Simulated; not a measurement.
input.yaml

```yaml
crystal:
  lattice:
    - [2.7193384109, 0.0, 0.0]
    - [-1.3596692054, 2.3550161453, 0.0]
    - [0.0, 0.0, 4.7844624482]
  atoms:
    - { symbol: Mo, position: [0.3333333333, 0.6666666667, 0.25] }
    - { symbol: Mo, position: [0.6666666667, 0.3333333333, 0.75] }
hamiltonian:
  xc: lda
  pseudopotentials:
    kind: paw_fr
    paw:
      Mo: "pseudopotentials/Mo.paw"
basis:
  ecutwfc: 420
  fft_grid_basis: typed
kpoints:
  mp_grid: { grid: [13, 13, 7], shift: [0, 0, 0] }
magnetization:
  noncollinear: true
  spin_orbit: true
scf:
  occupations: { method: fermi_dirac, width: 0.1 }
output:
  write_density: true
  write_potential: true
  elf: true
  volumetric_format: npy
```

and its output:

```
Warning: the record states the generating functional pbe (its physics header spells it `PBE`), which answers neither for hamiltonian.xc's functional nor for the lda family's — results may be inconsistent (PPs are generated against a specific XC)
Engine: dft, aarch64-unknown-linux-gnu
Pseudopotentials: kind: paw_fr
Pseudopotential: Mo, paw_fr, valence charge 14, recommended cutoff 420 eV (normal) 
Functional definition: SPW92
  exchange = slater_x
  correlation = pw_c
non-collinear run that drives no moment, with spin-orbit: no starting moment large enough to seed its density (crystal.atoms[].spin), no starting occupations that ask for one, no magnetisation constraint and no magnetic field, so the semilocal B_xc is pinned to zero
Crystal: 2 atoms, lattice volume = 30.640 Å³
Basis set: ecut = 420 eV, 597 PW (Γ)
Bands: 36, of which v1, the nominal top of the filled ones, is band 28 counted from 1 (27 counted from 0)
Symmetry: 24 space group operations + 24 with time reversal
Magnetic group: BNS 194.264 (UNI 1494), of the structure as read, at distance tolerance 3.1e-5 Å
k-points: 84 of 1183
Projection manifold: j_resolved (fully-relativistic pseudo-atomic orbitals)
Non-local potential: Mo, projectors of the file, l = 0: 3, l = 1: 4, l = 2: 4, l = 3: 2
PAW form: soft (Blöchl's): semilocal exchange-correlation on the pseudo side does not see the compensation charge
PAW frozen core: Mo, regenerated for the run's functional, and the local potential with it (the file was generated under x = pbe(κ = 0.804, μ = 0.2195149727645171), c = pbe(β = 0.06672455060314922))
PAW one-centre angular grid: Mo, 590 points (default); XC on 64 Gauss nodes
Initial density: superposition of atomic densities (chi_scale 0.1, normalization cell)
Initial wavefunctions: pseudopotential atomic-orbital guess
Functional: x = slater, c = lda
SCF iter   1: F=—  HF=-9688.362690 eV  |F-HF|=—  |Δ(HF+E_count)|=         —  Δρ=1.02e-1  dr2=3.11e0  dr2_m=0.00e0 (ungated)  ethr=3.10e-3  |M|=0.00e0 ∫|m|=0.00e0 μB  |m|>n=0.0e0 m-floor=0.0e0 τ_xc=0.0e0  β_m=0.30  ⟨swp⟩=5.8  Hψ=7069  notcnv=0
spin=Noncollinear: Kerker preconditioning applied to the charge; magnetization (m_x, m_y, m_z) channels mix plain (no charge-response kernel on spin).
SCF iter   2: F=—  HF=-9687.730218 eV  |F-HF|=—  |Δ(HF+E_count)|=   6.32e-1  Δρ=7.30e-2  dr2=1.55e0  dr2_m=0.00e0 (ungated)  ethr=3.10e-3  |M|=0.00e0 ∫|m|=0.00e0 μB  |m|>n=0.0e0 m-floor=0.0e0 τ_xc=0.0e0  β_m=0.65  ⟨swp⟩=2.8  Hψ=2765  notcnv=0  defer=34
SCF iter   3: F=—  HF=-9687.129651 eV  |F-HF|=—  |Δ(HF+E_count)|=   6.01e-1  Δρ=7.65e-3  dr2=7.00e-3  dr2_m=0.00e0 (ungated)  ethr=3.10e-3  |M|=0.00e0 ∫|m|=0.00e0 μB  |m|>n=0.0e0 m-floor=0.0e0 τ_xc=0.0e0  β_m=0.82  ⟨swp⟩=2.0  Hψ=2844  notcnv=0  defer=34
SCF iter   4: F=—  HF=-9687.129729 eV  |F-HF|=—  |Δ(HF+E_count)|=   7.80e-5  Δρ=1.19e-3  dr2=3.70e-4  dr2_m=0.00e0 (ungated)  ethr=2.50e-5  |M|=0.00e0 ∫|m|=0.00e0 μB  |m|>n=0.0e0 m-floor=0.0e0 τ_xc=0.0e0  β_m=0.91  ⟨swp⟩=2.4  Hψ=2688  notcnv=0  defer=30
SCF iter   5: F=—  HF=-9687.129624 eV  |F-HF|=—  |Δ(HF+E_count)|=   1.05e-4  Δρ=1.74e-4  dr2=4.13e-6  dr2_m=0.00e0 (ungated)  ethr=1.32e-6  |M|=0.00e0 ∫|m|=0.00e0 μB  |m|>n=0.0e0 m-floor=0.0e0 τ_xc=0.0e0  β_m=0.96  ⟨swp⟩=2.1  Hψ=2065  notcnv=0  defer=30
SCF iter   6: F=—  HF=-9687.129625 eV  |F-HF|=—  |Δ(HF+E_count)|=   7.15e-7  Δρ=2.15e-5  dr2=8.35e-8  dr2_m=0.00e0 (ungated)  ethr=3.57e-10  |M|=0.00e0 ∫|m|=0.00e0 μB  |m|>n=0.0e0 m-floor=0.0e0 τ_xc=0.0e0  β_m=0.98  ⟨swp⟩=3.5  Hψ=5356  notcnv=0
SCF iter   7: F=-9687.129625 eV  HF=-9687.129625 eV  |F-HF|=1.69e-9  |Δ(HF+E_count)|=   3.51e-9  Δρ=4.22e-6  dr2=4.06e-9  dr2_m=0.00e0 (ungated)  ethr=2.98e-10  |M|=0.00e0 ∫|m|=0.00e0 μB  |m|>n=0.0e0 m-floor=0.0e0 τ_xc=0.0e0  ⟨swp⟩=1.0  Hψ=4812  notcnv=0
SCF 1 converged in 7 iterations: F = -9687.129625 eV  dr2 = 4.06e-9
SCF converged after 7 iterations
Magnetization: |M| = 0.0000 μB,  M = (+0.0000, +0.0000, +0.0000) μB
Absolute magnetization: 0.0000 μB (∫|m|)
  site 0: m = (+0.0000, +0.0000, +0.0000) μB, |m| = 0.0000 μB  (R = 1.12 Å)
  site 1: m = (+0.0000, +0.0000, +0.0000) μB, |m| = 0.0000 μB  (R = 1.12 Å)
Free energy (F): -9687.129625 eV
Harris-Foulkes:  -9687.129625 eV  (|F-HF|=1.69e-9)
Internal energy: -9687.040567 eV  (E = F + TS)
E sigma→0 (E₀):  -9687.085096 eV
Entropy (-TS):   -0.089058 eV (-44.529 meV/atom)
Fermi energy:    20.999715 eV
--- Per-component energies (eV) ---
  E_band       = -99.843067
  E_kinetic    = 886.140384
  E_local      = -1560.238058  (includes V_loc(G=0)·N_el)
  E_nonlocal   = 296.438876
  E_hartree    = 515.856067
  E_xc         = -365.569811
  E_vxc        = -458.286872  (∫ρ·V_xc dr)
  E_paw        = -6181.260429  (= ΣΔE_a)
  E_vpaw       = -295.607885  (= ΣTr[D̂ρ^β])
  E_aug_tail   = 0.000061  (compensation charges beyond the density's cutoff)
  E_ewald      = -3279.357165
  E_core_change = 0.949508  (= ΣΔE_core)
  E_smearing   = -0.089058  (= −TS)
  E_closure    = 0.000000  (closes the sum)
  Σ components = -9687.129625   (vs F -9687.129625, Δ=0.00e0)
--- Band table (eV; the first three rows and the last of 84) ---
  k-point 0: bands = ["-39.6688", "-39.6688", "-39.4668", "-39.4668", "-15.3823", "-15.3823", "-14.7601", "-14.7601", "-12.9777", "-12.9777", "-12.2002", "-12.2002", "-12.1639", "-12.1639", "-12.0267", "-12.0267", "14.0229", "14.0229", "16.0761", "16.0761", "19.2578", "19.2578", "20.1834", "20.1834", "20.3642", "20.3642", "20.7318", "20.7318", "20.9263", "20.9263", "21.8674", "21.8674", "22.3938", "22.3938", "22.5028", "22.5028"]
  k-point 1: bands = ["-39.6589", "-39.6589", "-39.4770", "-39.4770", "-15.3469", "-15.3469", "-14.7861", "-14.7861", "-12.9475", "-12.9475", "-12.2477", "-12.2477", "-12.1572", "-12.1572", "-12.0336", "-12.0336", "14.2206", "14.2206", "16.1053", "16.1053", "19.1825", "19.1825", "20.1557", "20.1557", "20.3292", "20.3292", "20.6596", "20.6596", "20.8471", "20.8471", "21.3818", "21.3818", "22.5755", "22.5755", "22.6767", "22.6767"]
  k-point 2: bands = ["-39.6314", "-39.6314", "-39.5055", "-39.5055", "-15.2501", "-15.2501", "-14.8616", "-14.8616", "-12.8586", "-12.8586", "-12.3755", "-12.3755", "-12.1383", "-12.1383", "-12.0527", "-12.0527", "14.7633", "14.7633", "16.1395", "16.1395", "19.0192", "19.0192", "20.1245", "20.1245", "20.2873", "20.2873", "20.3200", "20.3200", "20.4847", "20.4847", "20.6619", "20.6619", "23.0272", "23.0272", "23.1177", "23.1177"]
  k-point 83: bands = ["-39.3027", "-39.3027", "-39.2984", "-39.2984", "-15.5448", "-15.5448", "-15.5199", "-15.5199", "-13.3216", "-13.3216", "-13.1573", "-13.1573", "-12.7990", "-12.7990", "-12.6575", "-12.6575", "17.4880", "17.4880", "17.6122", "17.6122", "18.3252", "18.3252", "18.5299", "18.5299", "19.7307", "19.7307", "19.9087", "19.9087", "21.3422", "21.3422", "21.7018", "21.7018", "24.5567", "24.5567", "24.8410", "24.8410"]
```

Cost: the run behind this (2 atoms in its input) took 15 s (wall time) on 2 threads of Arm Neoverse N1. The host was shared, and the program was a development build.
